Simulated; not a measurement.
# CdAg in the L10 ordering: electron–phonon coupling and resistivity, part 3 of 4

How good a conductor is CdAg in the L10 ordering when only phonons scatter, and how much computing does the answer need?

DFT PBE, scalar-relativistic, plane waves, PAW.

So far, coupling constant λ: step 5 (resistivity: q 2×2×1, k 6×6×4, scattering 8×8×8) 0.244; step 6 (k-mesh 8×8×6, scattering mesh 12×12×8, q mesh 2×2×2) 0.320. Also log mean phonon energy ħω_log (meV): step 5 10.2; step 6 7.20. The relaxed cell has a = 3.162, c = 3.888 Å (conventional setting).

The structure was built from a prototype and need not be the compound's stable phase.

## Step 7: Coupling and resistivity: cutoff 250 eV, Fermi–Dirac smearing of 0.15 eV

input.yaml

```yaml
crystal:
  lattice:
    - [3.1617800496, 0.0, 0.0]
    - [0.0, 3.1617800496, 0.0]
    - [0.0, 0.0, 3.8875370369]
  atoms:
    - { symbol: Ag, position: [0.0, 0.0, 0.0] }
    - { symbol: Cd, position: [0.5, 0.5, 0.5] }
kpoints:
  mp_grid: { grid: [6, 6, 4] }
hamiltonian:
  xc: pbe
scf:
  occupations: { method: fermi_dirac, width: 0.15 }
output:
  eigenvalues: true
basis:
  ecutwfc: 250.0
phonons:
  method: dfpt
  qmesh: [2, 2, 1]
  temperatures: { t_max: 1000, t_step: 50 }
  qpath:
    path:
      - [[0.0, 0.0, 0.0], [0.0, 0.5, 0.0], [0.5, 0.5, 0.0], [0.0, 0.0, 0.0], [0.0, 0.0, 0.5], [0.0, 0.5, 0.5], [0.5, 0.5, 0.5], [0.0, 0.0, 0.5]]
      - [[0.0, 0.5, 0.0], [0.0, 0.5, 0.5]]
      - [[0.5, 0.5, 0.0], [0.5, 0.5, 0.5]]
    npoints: 10
  electrical_resistivity:
    mesh: [8, 8, 8]
    temperatures: [20.0, 50.0, 77.0, 100.0, 150.0, 200.0, 300.0, 400.0, 600.0, 800.0]
  electron_occupations: "off"
```

Run with:

```bash
$ dft run input.yaml --threads 4 --pin off --max-ram 8192MiB --backend cpu --events-out ev --progress --plain --runs-dir out
```

Numbers of over 12 decimals in the logs are rounded to 6 here.

Log:

```text
Warning: basis.ecutwfc = 250 eV is below the records' recommended 420 eV, and the density's cutoff is lower with it unless basis.ecutrho_ratio is high enough to keep the records' density cutoff: compare with a run at a higher cutoff
[...]
Crystal: 2 atoms, lattice volume = 38.863 Å³
Basis set: ecut = 250 eV, 347 PW (Γ), exchange–correlation on 36×36×48 points (8 copies of the dense FFT grid, shifted against one another)
Bands: 24, of which v1, the nominal top of the filled ones, is band 20 counted from 1 (19 counted from 0)
Symmetry: 16 space group operations
k-points: 30 of 144
[...]
SCF iter   1: F=—  HF=-15842.383766 eV  |F-HF|=—  |Δ(HF+E_count)|=         —  Δρ=3.87e-2  dr2=2.30e-1  ethr=1.77e-3  ⟨swp⟩=3.9  Hψ=2523  notcnv=0
[...]
SCF iter  11: F=-15842.278021 eV  HF=-15842.278021 eV  |F-HF|=0.00e0  |Δ(HF+E_count)|=  1.82e-12  Δρ=5.83e-8  dr2=1.33e-12  ethr=1.00e-12  ⟨swp⟩=4.4  Hψ=2379  notcnv=0
SCF 1 converged in 11 iterations: F = -15842.278021 eV  dr2 = 1.33e-12
[...]
SCF iter   1: F=—  HF=-15842.383766 eV  |F-HF|=—  |Δ(HF+E_count)|=         —  Δρ=3.87e-2  dr2=2.30e-1  ethr=1.77e-3  ⟨swp⟩=3.9  Hψ=2523  notcnv=0
[...]
SCF iter  11: F=-15842.278021 eV  HF=-15842.278021 eV  |F-HF|=5.46e-12  |Δ(HF+E_count)|=  1.82e-12  Δρ=5.83e-8  dr2=1.35e-12  ethr=1.00e-12  ⟨swp⟩=2.0  Hψ=1396  notcnv=0
SCF 2 converged in 11 iterations: F = -15842.278021 eV  dr2 = 1.35e-12
[...]
SCF converged after 11 iterations
Free energy (F): -15842.278021 eV
[...]
Internal energy: -15842.246746 eV  (E = F + TS)
E sigma→0 (E₀):  -15842.262384 eV
Entropy (-TS):   -0.031275 eV (-15.638 meV/atom)
Fermi energy:    15.846029 eV
[...]
--- Band table (eV; the first three rows and the last of 30) ---
  k-point 0: bands = [... 16 lower, 11.3816, 11.3816, 11.5868, 17.5608, 21.7507, 22.7144, 22.7144, 27.9012]
  k-point 1: bands = [... 16 lower, 11.2869, 11.2869, 11.5795, 14.3940, 23.8944, 23.8944, 26.2094, 27.9624]
  k-point 2: bands = [... 16 lower, 11.1411, 11.1411, 11.5831, 11.8636, 26.4847, 26.4847, 27.2910, 27.2910]
  k-point 29: bands = [... 16 lower, 11.4307, 11.9894, 18.3067, 19.4283, 19.4283, 19.7681, 19.7681, 20.3702]
[...]
ASR residual: 1.840e-4 → 0.000e0 eV/Å²; symmetrization residual: 6.693e-8 eV/Å²
  ASR residual per site (eV/Å²): 1.84e-4 1.37e-4
  Γ frequencies (cm⁻¹): 0.00 0.00 0.00 131.37 131.37 169.41
--- Phonons (arbitrary-q DFPT): 3 irreducible q on the 2×2×1 mesh ---
[...]
interpolated dispersion: 93 rows × 6 modes
[...]
--- Electrical resistivity: potentials and phonons of a 2×2×1 supercell ---
[...]
at the Fermi level of each mesh (of a tensor a third of its trace):
[...]
8×8×8                     0.2727              8.3830    0.1714    0.1634          12.043
          4×4×4                     0.2569              7.1768    0.1520    0.1553          12.679
  resistivity on the deck's mesh, µΩ·cm:
[...]
20.00     8.9179e-3              no     9.2531e-3     9.2531e-3     8.2476e-3       1.5233e-2         9.9101e-3
     50.00     2.1579e-1              no     2.2707e-1     2.2707e-1     1.9324e-1       2.4920e-1         2.2100e-1
     77.00     5.1600e-1              no     5.4833e-1     5.4833e-1     4.5132e-1       5.4265e-1         5.3450e-1
    100.00     7.7053e-1              no     8.2160e-1     8.2160e-1     6.6840e-1       7.9043e-1         8.0260e-1
    150.00      1.2940e0              no      1.3833e0      1.3833e0      1.1152e0        1.3075e0          1.3538e0
    200.00      1.7936e0              no      1.9190e0      1.9190e0      1.5428e0        1.8065e0          1.8792e0
    300.00      2.7656e0              no      2.9601e0      2.9601e0      2.3766e0        2.7816e0          2.9003e0
    400.00      3.7245e0              no      3.9864e0      3.9864e0      3.2006e0        3.7451e0          3.9068e0
    600.00      5.6331e0              no      6.0277e0      6.0277e0      4.8440e0        5.6643e0          5.9088e0
    800.00      7.5427e0              no      8.0681e0      8.0681e0      6.4920e0        7.5857e0          7.9103e0
[...]
vibrations of 4 cells: unjudged by the run; compare a larger repeat
[...]
```

The job ended after 22 s (4 threads of Arm Neoverse V2, shared host; peak memory 0.54 GiB; 80 s of CPU time).

Numbers from this step:

| Item | Value |
| --- | --- |
| zero point energy | 0.03991 eV/cell |
| highest frequency, solved or plainly interpolated | 169.4 cm⁻¹ |
| Debye temperature (second moment) | 206 K |
| resistivity at 300 K | 2.766 μΩ cm, mean of the axes |
| coupling constant λ | 0.1714 |
| density of states at the Fermi level | 0.2727 states/eV a spin and cell |
| log mean phonon energy ħω_log | 12.04 meV |
| transport coupling constant λ_tr | 0.1643, 0.1643, 0.1615 (xx, yy, zz) |
| Drude plasma energy | 8.078, 8.078, 8.963 eV (xx, yy, zz) |
| resistivity times mean free path | 10.68, 10.68, 8.743 × 10⁻¹⁶ Ω m² (xx, yy, zz) |
| second-moment phonon energy ħω₂ | 13.11 meV, from the broadened α²F curve |
| coupling λ by branch | 0.0356, 0.0332, 0.0323, 0.0222, 0.0233, 0.0248 (branches by rank of frequency) |

Some points of the scattering mesh along the symmetry lines, up to three branches each (those of largest λ), at most 39 rows; the frequencies are those of the scattering step, which can differ from the solved and plainly interpolated ones; single rows converge slowly. Mode couplings:

```
   q1     q2     q3  branch  ħω (meV)     λ_q  half width (meV)
    0    0.5      0       3     13.51  0.0266           0.00417
    0    0.5      0       5     14.51  0.0459           0.00829
    0    0.5      0       6     16.93  0.0871            0.0214
  0.5    0.5      0       1      6.59    0.03           0.00111
  0.5    0.5      0       2      6.59    0.03           0.00111
  0.5    0.5      0       5      20.2  0.0183            0.0064
    0      0  0.125       1      3.18   0.021           1.82e-4
    0      0  0.125       2      3.18   0.021           1.82e-4
    0      0  0.125       3       4.1  0.0682           9.81e-4
    0  0.125    0.5       3      12.1  0.0264           0.00331
    0  0.125    0.5       4     12.36  0.0244           0.00319
    0  0.125    0.5       5     14.53  0.0249            0.0045
0.125    0.5    0.5       1     11.93  0.0374           0.00456
0.125    0.5    0.5       2     11.96  0.0323           0.00395
0.125    0.5    0.5       6     16.77  0.0343           0.00827
0.375  0.375    0.5       2     13.89  0.0367           0.00607
0.375  0.375    0.5       5     15.35  0.0455           0.00919
0.375  0.375    0.5       6     15.35  0.0455           0.00919
    0    0.5  0.125       3     13.51  0.0231           0.00361
    0    0.5  0.125       5     14.51  0.0324           0.00585
    0    0.5  0.125       6     16.93  0.0633            0.0155
  0.5    0.5      0       1      6.59    0.03           0.00111
  0.5    0.5      0       2      6.59    0.03           0.00111
  0.5    0.5      0       5      20.2  0.0183            0.0064
  0.5    0.5    0.5       2     14.22  0.0329            0.0057
  0.5    0.5    0.5       5     15.79  0.0362           0.00773
  0.5    0.5    0.5       6     15.79  0.0362           0.00773
```

By its own test the run is not converged in the mesh. λ = 0.171 and 2.77 μΩ cm at 300 K, against 0.244 and 3.98 in the run with q 2×2×1, k 6×6×4, scattering 8×8×8 (-29.8 % and -30.5 %). N(E_F) moves by -0.4 % and the coupling-weighted phonon energy by +18.9 %; λ goes as N/ω², which would give -29.5 % if the matrix elements stayed. The run's own test puts 91 % between its two finest meshes on the component of the resistivity at 300 K that moves most, more than that change; on the next coarser mesh the mean ρ changes by -29.8 % between the two runs, against -30.5 % on the finest. By the run's own test λ moves by 11 % between its two finest scattering meshes.

## Step 8: Electron–phonon run: mass of Cd set to 123.655 u

In the harmonic theory a mass change moves the frequencies and leaves λ of an element unchanged.

Changes to input.yaml since step 7:

```diff
@@ -13,7 +13,5 @@
 scf:
-  occupations: { method: fermi_dirac, width: 0.15 }
+  occupations: { method: methfessel_paxton, width: 0.2 }
 output:
   eigenvalues: true
-basis:
-  ecutwfc: 250.0
 phonons:
@@ -32 +30,2 @@
   electron_occupations: "off"
+  masses: [{ species: Cd, mass: 123.655 }]
```

Log:

```text
[...]
Crystal: 2 atoms, lattice volume = 38.863 Å³
Basis set: ecut = 420 eV, 781 PW (Γ), exchange–correlation on 48×48×54 points (8 copies of the dense FFT grid, shifted against one another)
Bands: 24, of which v1, the nominal top of the filled ones, is band 20 counted from 1 (19 counted from 0)
Symmetry: 16 space group operations
k-points: 30 of 144
[...]
SCF iter   1: F=—  HF=-15845.133938 eV  |F-HF|=—  |Δ(HF+E_count)|=         —  Δρ=1.30e-3  dr2=8.63e-4  ethr=1.77e-3  ⟨swp⟩=4.7  Hψ=2633  notcnv=0
[...]
SCF iter   8: F=-15845.134432 eV  HF=-15845.134432 eV  |F-HF|=1.82e-12  |Δ(HF+E_count)|=  8.19e-11  S|Δr|=    0.00e0  Δρ=1.26e-7  dr2=1.90e-12  ethr=1.00e-12  ⟨swp⟩=4.7  Hψ=3263  notcnv=0
SCF 1 converged in 8 iterations: F = -15845.134432 eV  dr2 = 1.90e-12
[...]
SCF iter   1: F=—  HF=-15845.133938 eV  |F-HF|=—  |Δ(HF+E_count)|=         —  Δρ=1.30e-3  dr2=8.63e-4  ethr=1.77e-3  ⟨swp⟩=4.7  Hψ=2633  notcnv=0
[...]
SCF iter   8: F=-15845.134432 eV  HF=-15845.134432 eV  |F-HF|=0.00e0  |Δ(HF+E_count)|=  8.19e-11  S|Δr|=    0.00e0  Δρ=1.26e-7  dr2=1.90e-12  ethr=1.00e-12  ⟨swp⟩=1.8  Hψ=1905  notcnv=0
SCF 2 converged in 8 iterations: F = -15845.134432 eV  dr2 = 1.90e-12
[...]
SCF converged after 8 iterations
[...]
Free energy (F): -15845.134432 eV
[...]
Internal energy: -15845.135104 eV  (E = F + TS)
E sigma→0 (E₀):  -15845.134600 eV
Entropy (-TS):   0.000673 eV (0.336 meV/atom)
Fermi energy:    15.759762 eV
[...]
--- Band table (eV; the first three rows and the last of 30) ---
  k-point 0: bands = [... 16 lower, 11.5702, 11.5702, 11.7369, 17.5230, 21.7660, 22.6372, 22.6372, 27.8655]
  k-point 1: bands = [... 16 lower, 11.3934, 11.3934, 11.7092, 14.3594, 23.7621, 23.7621, 26.0799, 27.9157]
  k-point 2: bands = [... 16 lower, 11.2251, 11.2251, 11.6814, 11.9157, 26.3120, 26.3120, 27.1127, 27.1127]
  k-point 29: bands = [... 16 lower, 11.6133, 12.1323, 18.2976, 19.3862, 19.3862, 19.7119, 19.7119, 20.3344]
[...]
ASR residual: 3.609e-5 → 0.000e0 eV/Å²; symmetrization residual: 3.478e-7 eV/Å²
  ASR residual per site (eV/Å²): 2.07e-5 3.61e-5
  Γ frequencies (cm⁻¹): 0.00 0.00 0.00 99.52 99.52 133.18
--- Phonons (arbitrary-q DFPT): 3 irreducible q on the 2×2×1 mesh ---
[...]
interpolated dispersion: 93 rows × 6 modes
[...]
--- Electrical resistivity: potentials and phonons of a 2×2×1 supercell ---
[...]
at the Fermi level of each mesh (of a tensor a third of its trace):
[...]
8×8×8                     0.2739              8.3967    0.2441    0.2342           9.974
          4×4×4                     0.2589              7.2069    0.2177    0.2215          10.525
  resistivity on the deck's mesh, µΩ·cm:
[...]
20.00     2.1643e-2              no     2.2949e-2     2.2949e-2     1.9030e-2       3.5591e-2         2.3396e-2
     50.00     3.8996e-1              no     4.1583e-1     4.1583e-1     3.3821e-1       4.2852e-1         3.9804e-1
     77.00     8.2372e-1              no     8.8287e-1     8.8287e-1     7.0544e-1       8.4921e-1         8.4934e-1
    100.00      1.1766e0              no      1.2632e0      1.2632e0      1.0033e0        1.1954e0          1.2177e0
    150.00      1.9034e0              no      2.0462e0      2.0462e0      1.6179e0        1.9185e0          1.9756e0
    200.00      2.6046e0              no      2.8009e0      2.8009e0      2.2119e0        2.6209e0          2.7059e0
    300.00      3.9803e0              no      4.2807e0      4.2807e0      3.3795e0        4.0025e0          4.1375e0
    400.00      5.3441e0              no      5.7467e0      5.7467e0      4.5388e0        5.3733e0          5.5560e0
    600.00      8.0652e0              no      8.6700e0      8.6700e0      6.8557e0        8.1096e0          8.3847e0
    800.00      1.0790e1              no      1.1595e1      1.1595e1      9.1801e0        1.0851e1          1.1216e1
[...]
vibrations of 4 cells: unjudged by the run; compare a larger repeat
[...]
```

It took 30 s on 4 threads; peak memory 0.61 GiB.

This step gave:

* zero point energy: 0.03233 eV/cell
* highest frequency, solved or plainly interpolated: 133.8 cm⁻¹
* Debye temperature (second moment): 166 K
* resistivity at 300 K: 3.98 μΩ cm, mean of the axes
* coupling constant λ: 0.2441
* density of states at the Fermi level: 0.2739 states/eV a spin and cell
* log mean phonon energy ħω_log: 9.974 meV
* transport coupling constant λ_tr: 0.2368, 0.2368, 0.2289 (xx, yy, zz)
* Drude plasma energy: 8.092, 8.092, 8.976 eV (xx, yy, zz)
* resistivity times mean free path: 10.63, 10.63, 8.714 × 10⁻¹⁶ Ω m² (xx, yy, zz)
* second-moment phonon energy ħω₂: 10.74 meV, from the broadened α²F curve
* coupling λ by branch: 0.0479, 0.0465, 0.0471, 0.0336, 0.0339, 0.0352 (branches by rank of frequency)

Resistivity, by row:

```
T (K)  ρ_xx (μΩ cm)     ρ_yy     ρ_zz  ρ by Ziman's lowest order, mean  ρ by relaxation times, mean  within 2 % of the coarser mesh
   20       0.02295  0.02295  0.01903                          0.03559                       0.0234                              no
   50        0.4158   0.4158   0.3382                           0.4285                        0.398                              no
   77        0.8829   0.8829   0.7054                           0.8492                       0.8493                              no
  100         1.263    1.263    1.003                            1.195                        1.218                              no
  150         2.046    2.046    1.618                            1.918                        1.976                              no
  200         2.801    2.801    2.212                            2.621                        2.706                              no
  300         4.281    4.281     3.38                            4.003                        4.138                              no
  400         5.747    5.747    4.539                            5.373                        5.556                              no
  600          8.67     8.67    6.856                             8.11                        8.385                              no
  800          11.6     11.6     9.18                            10.85                        11.22                              no
```

By its own test the run is not converged in the mesh. λ = 0.244 and 3.98 μΩ cm at 300 K, against 0.244 and 3.98 in the run with q 2×2×1, k 6×6×4, scattering 8×8×8 (+0.0 % and +0.1 %). By the run's own test λ moves by 11 % between its two finest scattering meshes.

## Step 9: Coupling and resistivity: q 3×3×2, k 9×9×8, scattering 12×12×12

The next rung changes the q mesh, which sets the reach of the force constants and couplings; the k mesh of the density and its response; the scattering mesh, which samples the Fermi surface; the phonon self-energy between the q points, now taken in.

input.yaml, the sections that differ from step 8:

```yaml
kpoints:
  mp_grid: { grid: [9, 9, 8] }
phonons:
  method: dfpt
  qmesh: [3, 3, 2]
  temperatures: { t_max: 1000, t_step: 50 }
  qpath:
    path:
      - [[0.0, 0.0, 0.0], [0.0, 0.5, 0.0], [0.5, 0.5, 0.0], [0.0, 0.0, 0.0], [0.0, 0.0, 0.5], [0.0, 0.5, 0.5], [0.5, 0.5, 0.5], [0.0, 0.0, 0.5]]
      - [[0.0, 0.5, 0.0], [0.0, 0.5, 0.5]]
      - [[0.5, 0.5, 0.0], [0.5, 0.5, 0.5]]
    npoints: 10
  electrical_resistivity:
    mesh: [12, 12, 12]
    temperatures: [20.0, 50.0, 77.0, 100.0, 150.0, 200.0, 300.0, 400.0, 600.0, 800.0]
# crystal, hamiltonian, scf, output: as in step 8
```

Log:

```text
[...]
Crystal: 2 atoms, lattice volume = 38.863 Å³
Basis set: ecut = 420 eV, 781 PW (Γ), exchange–correlation on 48×48×54 points (8 copies of the dense FFT grid, shifted against one another)
Bands: 24, of which v1, the nominal top of the filled ones, is band 20 counted from 1 (19 counted from 0)
Symmetry: 16 space group operations
k-points: 75 of 648
[...]
600.00      1.0507e1              no      1.0663e1      1.0663e1      1.0194e1        1.0694e1          1.0223e1
    800.00      1.4015e1              no      1.4226e1      1.4226e1      1.3591e1        1.4266e1          1.3640e1
[...]
vibrations of 18 cells: unjudged by the run; compare a larger repeat
[...]
at the force constants' own smearing the fine mesh and the k-points of their solves give squared frequencies that differ by 12.4 % of the larger at the most, at (0, 0.3333, -0.5)
[key lines of the parts left out:]
SCF converged after 10 iterations
Free energy (F): -15845.140021 eV
Fermi energy:    15.778339 eV
```

Run time: 7.2 min. Hardware: 4 threads; peak memory 3.7 GiB; 28 min of CPU time.

Numbers from this step:

```yaml
highest_frequency_solved_or_plainly_interpolated: 148.1 cm⁻¹
debye_temperature_second_moment: 172 K
resistivity_at_300_k: 5.22 μΩ cm, mean of the axes
coupling_constant_lambda: 0.318
density_of_states_at_the_fermi_level: 0.2712 states/eV a spin and cell
log_mean_phonon_energy_omega_log: 7.983 meV
transport_coupling_constant_lambda_tr: 0.3136, 0.3136, 0.3374 (xx, yy, zz)
drude_plasma_energy: 8.341, 8.341, 8.816 eV (xx, yy, zz)
resistivity_times_mean_free_path: 10.11, 10.11, 9.176 × 10⁻¹⁶ Ω m² (xx, yy, zz)
second_moment_phonon_energy_omega: 9.925 meV, from the broadened α²F curve
coupling_lambda_by_branch: 0.0928, 0.0596, 0.0559, 0.043, 0.0358, 0.0309 (branches by rank of frequency)
```

Some states were left unconverged by the eigensolver. By its own test the run is not converged in the mesh. λ = 0.318 and 5.22 μΩ cm at 300 K, against 0.320 and 5.57 in the run with q 2×2×2, k 8×8×6, scattering 12×12×8 (-0.5 % and -6.3 %). The run's own test puts 27 % between its two finest meshes on the component of the resistivity at 300 K that moves most, more than that change.

[end of part 3 of 4]

[Logs are printed without paths, hosts, clocks, repeated set-up lines and the standing remarks that a program may print on its own settings, such as how far it seeks lower states.]

[Hosts, paths, dates, database ids (printed as entryN), source tags and the programs' standing remarks are cut or masked in the printed files.]
